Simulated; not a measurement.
Level of theory: DFT PBE, scalar-relativistic, plane waves, PAW. Settings: cutoff 420 eV, Γ-centred meshes spaced at most about 0.3 Å⁻¹, and about 0.25 Å⁻¹ or finer for metals (2π included), Gaussian smearing. Spin is collinear in cells that carry moments; the others ran without spin or lost their moments.

All energies are static (0 K, no zero-point motion).

Task: Which of these relaxed structures of Sc7W is the lowest in energy?
A.
(no moments)
```
Sc W
1.0
    -3.55059    3.55059    3.55059
     3.55059   -3.55059    3.55059
     3.55059    3.55059   -3.55059
Sc W
7 1
Direct
  0.50000 0.50000 0.50000
  0.00000 0.00000 0.50000
  0.00000 0.50000 0.00000
  0.50000 0.00000 0.00000
  0.00000 0.50000 0.50000
  0.50000 0.00000 0.50000
  0.50000 0.50000 0.00000
  0.00000 0.00000 0.00000
```

B.
(no moments)
```
Sc W
1.0
     0.00000    4.46904    4.46904
     4.46904    0.00000    4.46904
     4.46904    4.46904    0.00000
Sc W
7 1
Direct
  0.50000 0.50000 0.50000
  0.50000 0.00000 0.00000
  0.00000 0.50000 0.00000
  0.00000 0.00000 0.50000
  0.00000 0.50000 0.50000
  0.50000 0.00000 0.50000
  0.50000 0.50000 0.00000
  0.00000 0.00000 0.00000
```

C.
(opposed moments up to 0.3 μB)
```
Sc W
1.0
     3.26847    0.00000    0.00000
    -1.63423    2.83058    0.00000
     0.00000    0.00000   40.53504
Sc W
14 2
Direct
  0.33333 0.66667 0.92214
  0.66667 0.33333 0.33883
  0.66667 0.33333 0.07786
  0.33333 0.66667 0.40326
  0.66667 0.33333 0.59674
  0.33333 0.66667 0.66117
  0.66667 0.33333 0.85539
  0.33333 0.66667 0.79033
  0.66667 0.33333 0.72561
  0.33333 0.66667 0.27440
  0.33333 0.66667 0.14461
  0.66667 0.33333 0.20968
  0.33333 0.66667 0.53228
  0.66667 0.33333 0.46772
  0.33333 0.66667 0.02186
  0.66667 0.33333 0.97814
```

D.
(parallel moments up to 0.3 μB)
```
Sc W
1.0
     3.19701    0.00000    0.00000
    -1.59850    2.76869    0.00000
     0.00000    0.00000   20.69990
Sc W
7 1
Direct
  0.33333 0.66667 0.11004
  0.33333 0.66667 0.88996
  0.00000 0.00000 0.24304
  0.33333 0.66667 0.37104
  0.00000 0.00000 0.50000
  0.00000 0.00000 0.75696
  0.33333 0.66667 0.62896
  0.00000 0.00000 0.00000
```

E.
(no moments)
```
Sc W
1.0
     6.44813    0.00000    0.00000
    -3.22406    5.58424    0.00000
     0.00000    0.00000    4.99049
Sc W
7 1
Direct
  0.00344 0.50172 0.50000
  0.49828 0.50172 0.50000
  0.49828 0.99656 0.50000
  0.15928 0.31856 0.00000
  0.15928 0.84072 0.00000
  0.68144 0.84072 0.00000
  0.66667 0.33333 0.00000
  0.00000 0.00000 0.50000
```

Result: C. The next of these, E, lies 19 meV/atom higher. Forms: C P-3m1; E P-6m2; D P-6m2; B Fm-3m; A Im-3m. Counting all near atoms (those within 1.25 times the shortest distance at each site; a plus sign parts nearer from farther groups; a slash parts the counts of unlike sites): C has Sc 12/3+9, W 3+3; E has Sc 12, W 12; D has Sc 12, W 12; B has Sc 12, W 12; A has Sc 8+6, W 8+6. All come from invented guesses. Even the lowest of the cells shown lies +0.11 eV/atom against the elements.

For metals, differences of a few meV/atom aren't resolved. These runs have no spin–orbit coupling, which can matter for W. The magnetic state reached may not be the lowest. Cells relaxed within their symmetry can be saddle points. Some structure types and database cells were kept out of the candidates from the start, so a known form may be missing.
